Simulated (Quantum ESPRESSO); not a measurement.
# SrO (Fm-3m): zone-centre phonons, part 2 of 4

Aim: the zone-centre modes of SrO (Fm-3m).

Quantum ESPRESSO 7.5; DFT LDA, scalar-relativistic, plane waves, JTH PAW pseudopotentials.

So far. Step 2 (A probe with smearing): A gap of 3.2 eV opens on this mesh, so the crystal is taken as an insulator; the start stands at -4.3 GPa. Step 4 (Self-consistent run for the response): The cell stands at -0.24 GPa, close enough for stiff modes, while soft ones can move.

The database entry behind the starting cell differs from later determinations by our own check (about 0.5 % short), so it need not match the best structure at ambient conditions.

## 5. Linear response at Γ

At q = 0 one unit cell holds all displacements; symmetry groups them into irreducible representations that are solved one by one. The response to a field gives ε∞ and the Born charges, which polar modes need.

ph.in

```
phonons
 &inputph
    prefix='x',
    outdir='./tmp',
    fildyn='g.dyn',
    tr2_ph=1.0d-18,
    epsil=.true.,
 /
0.000000000000 0.000000000000 0.000000000000
```

Started as:

```
> OMP_NUM_THREADS=1 mpirun -n 4 ph.x -nk 4 -in ph.in > ph.out
```

Output:

```text
[banners, grids, parts of the stress and lines that vanish by symmetry left out]
[banner, memory and clock lines left out]
Program PHONON v.7.5

     ./tmp/x.save/

     file Sr.upf: wavefunction(s)  5S 0P 4D 0D renormalized
     file O.upf: wavefunction(s)  0S 2P 0P renormalized

     IMPORTANT: XC functional enforced from input :
     Exchange-correlation= PW
                           (   1   4   0   0   0   0   0)
     Any further DFT definition will be discarded
     Please, verify this is what you really want

     G-vector sticks info

     Check: negative core charge=   -0.000003
     Reading collected, re-writing distributed wavefunctions in ./tmp/

     Number and degeneracy of irreps per q-point
       N         xq(1)         xq(2)         xq(3)   N irreps
       1   0.000000000   0.000000000   0.000000000       2
        3   3

     Calculation of q =    0.0000000   0.0000000   0.0000000

     phonons

     bravais-lattice index     =            0
     lattice parameter (alat)  =       6.7630  a.u.
     unit-cell volume          =     218.7259 (a.u.)^3
     number of atoms/cell      =            2
     number of atomic types    =            2
     kinetic-energy cut-off    =      60.0000  Ry
     charge density cut-off    =     480.0000  Ry
     convergence threshold     =      1.0E-18
     beta                      =       0.7000
     number of iterations used =            4
     Exchange-correlation= PW
                           (   1   4   0   0   0   0   0)

     celldm(1)=    6.76298  celldm(2)=    0.00000  celldm(3)=    0.00000
     celldm(4)=    0.00000  celldm(5)=    0.00000  celldm(6)=    0.00000

     crystal axes: (cart. coord. in units of alat)
               a(1) = ( -0.7071  0.0000  0.7071 )
               a(2) = (  0.0000  0.7071  0.7071 )
               a(3) = ( -0.7071  0.7071  0.0000 )

     reciprocal axes: (cart. coord. in units 2 pi/alat)
               b(1) = ( -0.7071 -0.7071  0.7071 )
               b(2) = (  0.7071  0.7071  0.7071 )
               b(3) = ( -0.7071  0.7071 -0.7071 )

     Atoms inside the unit cell:

     Cartesian axes

     site n.  atom      mass           positions (alat units)
        1  Sr     87.6200   tau(    1) = (   -0.70711    0.70711    0.70711  )
        2  O      15.9990   tau(    2) = (    0.00000    0.00000    0.00000  )

     Computing dynamical matrix for
                    q = (   0.0000000   0.0000000   0.0000000 )

     49 Sym.Ops. (with q -> -q+G )

     G cutoff =  556.1069  (  38949 G-vectors)     FFT grid: ( 48, 48, 48)
     G cutoff =  278.0534  (  13803 G-vectors)  smooth grid: ( 36, 36, 36)
     number of k points=    29
                       cart. coord. in units 2pi/alat
        k(    1) = (   0.0000000   0.0000000   0.0000000), wk =   0.0039062
        k(    2) = (  -0.0883883   0.0883883  -0.0883883), wk =   0.0312500
        k(    3) = (  -0.1767767   0.1767767  -0.1767767), wk =   0.0312500
        [... further k-points left out ...]

     PseudoPot. # 1 for Sr read from file:
     ./pseudo/Sr.upf
     Pseudo is Projector augmented-wave + core cor, Zval = 10.0
     Shape of augmentation charge: SINC**2
     Using radial grid of 1068 points,  6 beta functions with:
                l(1) =   0
                l(2) =   0
                l(3) =   1
                l(4) =   1
                l(5) =   2
                l(6) =   2
     Q(r) pseudized with 0 coefficients

     PseudoPot. # 2 for O  read from file:
     ./pseudo/O.upf
     Pseudo is Projector augmented-wave + core cor, Zval =  6.0
     Shape of augmentation charge: SINC**2
     Using radial grid of  943 points,  4 beta functions with:
                l(1) =   0
                l(2) =   0
                l(3) =   1
                l(4) =   1
     Q(r) pseudized with 0 coefficients

     Mode symmetry, O_h (m-3m)  point group:

     Electric field:
     Dielectric constant
     Born effective charges as d Force / d E

     Atomic displacements:
     There are    2 irreducible representations

     Representation     1      3 modes -  To be done

     Representation     2      3 modes -  To be done

     Alpha used in Ewald sum =   2.8000

     Electric Fields Calculation

      iter #   1   av.it.:   6.3
      thresh= 1.000E-02 alpha_mix =  0.700 |ddv_scf|^2 =  2.688E-08

      iter #   2   av.it.:  11.6
      thresh= 1.639E-05 alpha_mix =  0.700 |ddv_scf|^2 =  1.223E-09

      iter #   3   av.it.:  11.5
      thresh= 3.496E-06 alpha_mix =  0.700 |ddv_scf|^2 =  3.218E-11

      iter #   4   av.it.:  11.5
      thresh= 5.672E-07 alpha_mix =  0.700 |ddv_scf|^2 =  1.154E-12

      iter #   5   av.it.:  11.1
      thresh= 1.074E-07 alpha_mix =  0.700 |ddv_scf|^2 =  2.061E-14

      iter #   6   av.it.:  11.3
      thresh= 1.436E-08 alpha_mix =  0.700 |ddv_scf|^2 =  5.750E-17

      iter #   7   av.it.:  11.2
      thresh= 7.583E-10 alpha_mix =  0.700 |ddv_scf|^2 =  2.899E-18

      iter #   8   av.it.:  11.4
      thresh= 1.703E-10 alpha_mix =  0.700 |ddv_scf|^2 =  3.417E-21

     End of electric fields calculation

          Dielectric constant in cartesian axis

          (       3.872293112       0.000000000       0.000000000 )
          (       0.000000000       3.872293112      -0.000000000 )
          (       0.000000000      -0.000000000       3.872293112 )

          Effective charges (d Force / dE) in cartesian axis without acoustic sum rule applied (asr)

           atom    1  Sr    Mean Z*:        2.47367
      Ex  (        2.47367        0.00000        0.00000 )
      Ey  (        0.00000        2.47367        0.00000 )
      Ez  (       -0.00000        0.00000        2.47367 )
           atom    2  O     Mean Z*:       -2.46918
      Ex  (       -2.46918        0.00000       -0.00000 )
      Ey  (        0.00000       -2.46918       -0.00000 )
      Ez  (       -0.00000       -0.00000       -2.46918 )

          Effective charges Sum: Mean:        0.00449
              0.00449        0.00000       -0.00000
              0.00000        0.00449       -0.00000
             -0.00000        0.00000        0.00449

          Effective charges (d Force / dE) in cartesian axis with asr applied:
           atom    1  Sr    Mean Z*:        2.47143
      E*x (        2.47143        0.00000        0.00000 )
      E*y (        0.00000        2.47143        0.00000 )
      E*z (        0.00000        0.00000        2.47143 )
           atom    2  O     Mean Z*:       -2.47143
      E*x (       -2.47143       -0.00000       -0.00000 )
      E*y (       -0.00000       -2.47143       -0.00000 )
      E*z (       -0.00000       -0.00000       -2.47143 )

     Representation #   1 modes #   1   2   3

     Self-consistent Calculation

      iter #   1   av.it.:   6.3
      thresh= 1.000E-02 alpha_mix =  0.700 |ddv_scf|^2 =  4.066E-07

      iter #   2   av.it.:  11.6
      thresh= 6.376E-05 alpha_mix =  0.700 |ddv_scf|^2 =  7.048E-09

      iter #   3   av.it.:  11.9
      thresh= 8.395E-06 alpha_mix =  0.700 |ddv_scf|^2 =  1.106E-10

      iter #   4   av.it.:  11.6
      thresh= 1.052E-06 alpha_mix =  0.700 |ddv_scf|^2 =  2.907E-13

      iter #   5   av.it.:  11.4
      thresh= 5.392E-08 alpha_mix =  0.700 |ddv_scf|^2 =  1.271E-15

      iter #   6   av.it.:  11.2
      thresh= 3.564E-09 alpha_mix =  0.700 |ddv_scf|^2 =  1.615E-17

      iter #   7   av.it.:  11.6
      thresh= 4.019E-10 alpha_mix =  0.700 |ddv_scf|^2 =  2.649E-19

     End of self-consistent calculation

     Convergence has been achieved

     Representation #   2 modes #   4   5   6

     Self-consistent Calculation

      iter #   1   av.it.:   6.7
      thresh= 1.000E-02 alpha_mix =  0.700 |ddv_scf|^2 =  3.715E-07

      iter #   2   av.it.:  11.8
      thresh= 6.095E-05 alpha_mix =  0.700 |ddv_scf|^2 =  2.468E-08

      iter #   3   av.it.:  11.5
      thresh= 1.571E-05 alpha_mix =  0.700 |ddv_scf|^2 =  7.522E-11

      iter #   4   av.it.:  11.5
      thresh= 8.673E-07 alpha_mix =  0.700 |ddv_scf|^2 =  3.296E-13

      iter #   5   av.it.:  11.4
      thresh= 5.741E-08 alpha_mix =  0.700 |ddv_scf|^2 =  1.938E-14

      iter #   6   av.it.:  10.8
      thresh= 1.392E-08 alpha_mix =  0.700 |ddv_scf|^2 =  3.024E-17

      iter #   7   av.it.:  11.7
      thresh= 5.499E-10 alpha_mix =  0.700 |ddv_scf|^2 =  8.879E-19

     End of self-consistent calculation

     Convergence has been achieved

     Number of q in the star =    1
     List of q in the star:
          1   0.000000000   0.000000000   0.000000000

          Dielectric constant in cartesian axis

          (       3.872293112       0.000000000       0.000000000 )
          (       0.000000000       3.872293112      -0.000000000 )
          (       0.000000000      -0.000000000       3.872293112 )

          Effective charges (d Force / dE) in cartesian axis without acoustic sum rule applied (asr)

           atom    1  Sr    Mean Z*:        2.47367
      Ex  (        2.47367        0.00000        0.00000 )
      Ey  (        0.00000        2.47367        0.00000 )
      Ez  (       -0.00000        0.00000        2.47367 )
           atom    2  O     Mean Z*:       -2.46918
      Ex  (       -2.46918        0.00000       -0.00000 )
      Ey  (        0.00000       -2.46918       -0.00000 )
      Ez  (       -0.00000       -0.00000       -2.46918 )

          Effective charges Sum: Mean:        0.00449
              0.00449        0.00000       -0.00000
              0.00000        0.00449       -0.00000
             -0.00000        0.00000        0.00449

          Effective charges (d Force / dE) in cartesian axis with asr applied:
           atom    1  Sr    Mean Z*:        2.47143
      E*x (        2.47143        0.00000        0.00000 )
      E*y (        0.00000        2.47143        0.00000 )
      E*z (        0.00000        0.00000        2.47143 )
           atom    2  O     Mean Z*:       -2.47143
      E*x (       -2.47143       -0.00000       -0.00000 )
      E*y (       -0.00000       -2.47143       -0.00000 )
      E*z (       -0.00000       -0.00000       -2.47143 )

     Diagonalizing the dynamical matrix

     q = (    0.000000000   0.000000000   0.000000000 )

 **************************************************************************
     freq (    1) =       0.038285 [THz] =       1.277058 [cm-1]
     freq (    2) =       0.038285 [THz] =       1.277058 [cm-1]
     freq (    3) =       0.038285 [THz] =       1.277058 [cm-1]
     freq (    4) =       6.461905 [THz] =     215.545953 [cm-1]
     freq (    5) =       6.461905 [THz] =     215.545953 [cm-1]
     freq (    6) =       6.461905 [THz] =     215.545953 [cm-1]
 **************************************************************************

     Mode symmetry, O_h (m-3m)  point group:

     freq (   1-   3) =          1.3  [cm-1]   --> T_1u G_15  G_4- I
     freq (   4-   6) =        215.5  [cm-1]   --> T_1u G_15  G_4- I
```

It took 67 s on 4 MPI ranks of Arm Neoverse V2, shared host; 4.4 min of CPU time.

This step gave:

* miss of the charge sum rule: 0.004490 e
* largest acoustic frequency at the zone centre before the sum rule: 1.28 cm⁻¹
* highest optical zone-centre mode (no LO-TO term): 215.6 cm⁻¹
* lowest optical zone-centre mode: 215.6 cm⁻¹
* mean high-frequency dielectric constant: 3.872
* largest Born charge in size (third of the trace): 2.474 e

Born charge (rows field, columns displacement), before the sum rule (e), principal values of the symmetric part by kind of site:

| atom | atoms with these values | low | middle | high | mean |
| --- | --- | --- | --- | --- | --- |
| Sr1 | 1 | 2.47 | 2.47 | 2.47 | 2.47 |
| O2 | 1 | -2.47 | -2.47 | -2.47 | -2.47 |

In full for O2:

```
-2.47  0.00  0.00
 0.00 -2.47  0.00
 0.00  0.00 -2.47
```

High-frequency dielectric tensor:

```
3.87 0.00 0.00
0.00 3.87 0.00
0.00 0.00 3.87
```

The acoustic modes at Γ come out as far as 1.3 cm⁻¹ from zero, where they should vanish, a small numerical error; the Born charges miss their sum rule by 0.0045 e, which is good.

## 6. Zone-centre analysis

A rigid shift of the crystal must cost nothing, but grids and finite bases break this; the acoustic sum rule is imposed before the matrix is diagonalised again. With Born charges the intensities follow, and the static dielectric tensor.

dynmat.in

```
 &input
    fildyn='g.dyn',
    asr='simple',
    fileig='dynmat.eig',
    lperm=.true.,
 /
```

Started as:

```
> dynmat.x -in dynmat.in > dynmat.out
```

Output:

```text
[banner, memory and clock lines left out]
Program DYNMAT v.7.5

     Reading Dynamical Matrix from file g.dyn
     ...Force constants read
     ...epsilon and Z* read
     A direction for q was not specified:TO-LO splitting will be absent

     Polarizability (A^3 units)
     multiply by 0.510874 for Clausius-Mossotti correction
         7.408366    0.000000    0.000000
         0.000000    7.408366   -0.000000
         0.000000   -0.000000    7.408366

     IR activities are in (D/A)^2/amu units

# mode   [cm-1]    [THz]      IR
    1      0.00    0.0000    0.0000
    2      0.00    0.0000    0.0000
    3      0.00    0.0000    0.0000
    4    215.53    6.4614   10.4162
    5    215.53    6.4614   10.4162
    6    215.53    6.4614   10.4162

Electronic dielectric permittivity tensor (relative, adimensional)
         3.872293    0.000000    0.000000
         0.000000    3.872293   -0.000000
         0.000000   -0.000000    3.872293

 ... with zone-center polar mode contributions
        18.627334    0.000000    0.000000
         0.000000   18.627334    0.000000
         0.000000    0.000000   18.627334
```

Wall time 0.45 s (1 thread).

Numbers from this step:

```yaml
highest_optical_zone_centre_mode_no_lo_to_term: 215.5 cm⁻¹
lowest_optical_zone_centre_mode: 215.5 cm⁻¹
mean_static_dielectric_constant: 18.63
```

Unit eigenvectors of the mass-weighted matrix after the sum rule; no LO-TO term. Modes at Γ, with each element's share of the kinetic energy:

| mode | frequency (cm⁻¹) | symmetry | Sr % | O % |
| --- | --- | --- | --- | --- |
| 1 | 0.0 | acoustic | 85 | 15 |
| 2 | 0.0 | acoustic | 85 | 15 |
| 3 | 0.0 | acoustic | 85 | 15 |
| 4 | 215.5 | T1u | 15 | 85 |
| 5 | 215.5 | T1u | 15 | 85 |
| 6 | 215.5 | T1u | 15 | 85 |

Displacements in mode 5 (215.5 cm⁻¹), the largest set to 1:
```
Sr1  0.00  0.00 -0.18
O2   0.00  0.00  1.00
```

Degenerate modes summed, no LO-TO term. Lines of the infrared spectrum (strongest = 100):

| position (cm⁻¹) | lines merged | label | IR intensity, relative |
| --- | --- | --- | --- |
| 216 | 3 | T1u | 100 |

Static dielectric tensor (ions relaxed, fixed cell):

```
18.63  0.00  0.00
 0.00 18.63  0.00
 0.00  0.00 18.63
```

The rule moves no optical mode by more than 0.1 cm⁻¹.

## 7. The LO-TO splitting (1 0 0)

A longitudinal polar mode sets up a macroscopic field that stiffens it; the term hangs on the direction from which q goes to zero.

dynmat.in

```
 &input
    fildyn='g.dyn',
    asr='simple',
    fileig='dynmat.eig',
    q(1)=1.0,
    q(2)=0.0,
    q(3)=0.0,
 /
```

Started as:

```
> dynmat.x -in dynmat.in > dynmat.out
```

Output:

```text
[banner, memory and clock lines left out]
Program DYNMAT v.7.5

     Reading Dynamical Matrix from file g.dyn
     ...Force constants read
     ...epsilon and Z* read

     Polarizability (A^3 units)
     multiply by 0.510874 for Clausius-Mossotti correction
         7.408366    0.000000    0.000000
         0.000000    7.408366   -0.000000
         0.000000   -0.000000    7.408366

     IR activities are in (D/A)^2/amu units

# mode   [cm-1]    [THz]      IR
    1     -0.00   -0.0000    0.0000
    2      0.00    0.0000    0.0000
    3      0.00    0.0000    0.0000
    4    215.53    6.4614   10.4162
    5    215.53    6.4614   10.4162
    6    472.72   14.1716   10.4162
```

Run time: 0.45 s. Hardware: 1 thread.

This step gave:

```yaml
highest_mode_moved_by_the_lo_to_term: 472.7 cm⁻¹
```

Zone-centre frequencies as printed; negative means imaginary. Modes:

| mode | frequency (cm⁻¹) |
| --- | --- |
| 1 | 0 |
| 2 | 0 |
| 3 | 0 |
| 4 | 215.5 |
| 5 | 215.5 |
| 6 | 472.7 |

The field moves one mode, from 216 to 473 cm⁻¹; the others stay.

## 8. Self-consistent run for the response, volume × 0.94

Bonds stiffen under compression, so frequencies follow the volume; the atoms are not relaxed anew.

scf.in

```
 &control
    calculation='scf',
    prefix='x',
    outdir='./tmp',
    pseudo_dir='./pseudo',
    tprnfor=.true.,
    tstress=.true.,
 /
 &system
    ibrav=0,
    nat=2,
    ntyp=2,
    ecutwfc=60.0,
    ecutrho=480.0,
    occupations='fixed',
    nbnd=10,
 /
 &electrons
    conv_thr=1.0d-12,
    mixing_beta=0.7,
    electron_maxstep=100,
 /
ATOMIC_SPECIES
 Sr     87.6200  Sr.upf
 O      15.9990  O.upf
CELL_PARAMETERS angstrom
    -2.478946348    0.000000000    2.478946348
     0.000000000    2.478946348    2.478946348
    -2.478946348    2.478946348    0.000000000
ATOMIC_POSITIONS crystal
 Sr     0.500000000   0.500000000   0.500000000
 O      0.000000000   0.000000000   0.000000000
K_POINTS automatic
 8 8 8 0 0 0
```

Started as:

```
> OMP_NUM_THREADS=1 mpirun -n 4 pw.x -nk 4 -in scf.in > scf.out
```

Output:

```text
[banners, grids, parts of the stress and lines that vanish by symmetry left out]
[banner, memory and clock lines left out]
Program PWSCF v.7.5

[...]
kinetic-energy cutoff     =      60.0000  Ry
     charge density cutoff     =     480.0000  Ry
     scf convergence threshold =      1.0E-12
[...]
Exchange-correlation= SLA PW NOGX NOGC
                           (   1   4   0   0   0   0   0)
[...]
48 Sym. Ops., with inversion, found
[...]
number of k points=    29
[...]
End of self-consistent calculation
[...]
highest occupied, lowest unoccupied level (ev):     8.8038   11.8380
!    total energy              =    -293.80108073 Ry
[...]
convergence has been achieved in  19 iterations
[...]
atom    1 type  1   force =     0.00000000    0.00000000    0.00000000
     atom    2 type  2   force =     0.00000000    0.00000000    0.00000000
     Total force =     0.000000     Total SCF correction =     0.000000
[...]
total   stress  (Ry/bohr**3)                   (kbar)     P=       71.92
[...]
XML data file, charge density, pseudopotentials, collected wavefunctions
```

Wall time 6.6 s (4 MPI ranks); 26 s of CPU time.

Read from the output:

| Item | Value |
| --- | --- |
| volume per atom | 15.23 Å³ |
| pressure | 7.192 GPa |
| gap on the k-mesh | 3.034 eV |

(Continued in part 3 of 4.)

[Host names and launcher messages were left out of these logs when they were recorded.]

[Logs are printed without paths, hosts, clocks, repeated set-up lines and the standing remarks that a program may print on its own settings, such as how far it seeks lower states.]

[Hosts, paths, dates, database ids (printed as entryN), source tags and the programs' standing remarks are cut or masked in the printed files.]
